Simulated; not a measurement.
All numbers below come from DFT PBE, scalar-relativistic, plane waves, PAW. All cells share a 420 eV cutoff and Γ-centred k meshes spaced at most about 0.3 Å⁻¹ (about 0.25 or finer for metals, 2π included). No spin polarisation.

Temperature and zero-point effects are left out.

Compare these two cells of LaNb₂O₂, each relaxed at this level.

A.

```
La Nb O
1.0
     3.33407    0.00000    0.00000
    -1.66703    2.88739    0.00000
     0.00000    0.00000   16.08280
La Nb O
2 4 4
Direct
  0.66667 0.33333 0.25000
  0.33333 0.66667 0.75000
  0.00000 0.00000 0.42023
  0.00000 0.00000 0.07977
  0.00000 0.00000 0.57977
  0.00000 0.00000 0.92023
  0.66667 0.33333 0.85412
  0.33333 0.66667 0.35412
  0.66667 0.33333 0.64588
  0.33333 0.66667 0.14588
```

B.

```
La Nb O
1.0
    -1.85152    1.85152    5.86233
     1.85152   -1.85152    5.86233
     1.85152    1.85152   -5.86233
La Nb O
1 2 2
Direct
  0.00000 0.00000 0.00000
  0.75000 0.25000 0.50000
  0.25000 0.75000 0.50000
  0.63048 0.63048 0.00000
  0.36952 0.36952 0.00000
```

Task: Which is lower in energy, and by how much?

Result: A is lower, by 0.33 eV/atom. A has space group P6_3/mmc (No. 194), 15.5 Å³/atom and no gap on its mesh; B has space group I4/mmm (No. 139), 16.1 Å³/atom and no gap. Counting O atoms around La and Nb (those within 1.25 times the shortest such distance or 1.15 times the sum of covalent radii, 1.27 where that leaves under three), A has La 6, Nb 3 and B has La 8, Nb 4. The denser one is the lower, and pressure would at first widen the difference. In A, La has 6 O at 2.55 Å, 6 La at 3.33 Å and 6 Nb at 3.35 Å; around Nb lie 3 O at 2.20 Å, 1 Nb at 2.57 Å, 6 Nb at 3.33 Å and 3 La at 3.35 Å; around O lie 3 Nb at 2.20 Å and 3 La at 2.55 Å. In B, La has 8 O at 3.03 Å and 8 Nb at 3.47 Å; Nb is surrounded by 4 O at 2.32 Å, 4 Nb at 2.62 Å and 4 La at 3.47 Å; O has 4 Nb at 2.32 Å and 4 La at 3.03 Å. Both come from invented guesses. The lowest form computed isn't among them: it has space group P-3m1 (No. 164), 14.6 Å³/atom and lies 236 meV/atom below the best shown.

In I4/mmm an odd number of electrons in the primitive cell allows no gap without spin; a larger cell or a magnetic state could open one. A magnetic state wasn't ruled out in cells without spin, among them P6_3/mmc, I4/mmm. Cells relaxed within their symmetry can be saddle points. Some structure types and database cells were kept out of the candidates from the start, so a known form may be missing.
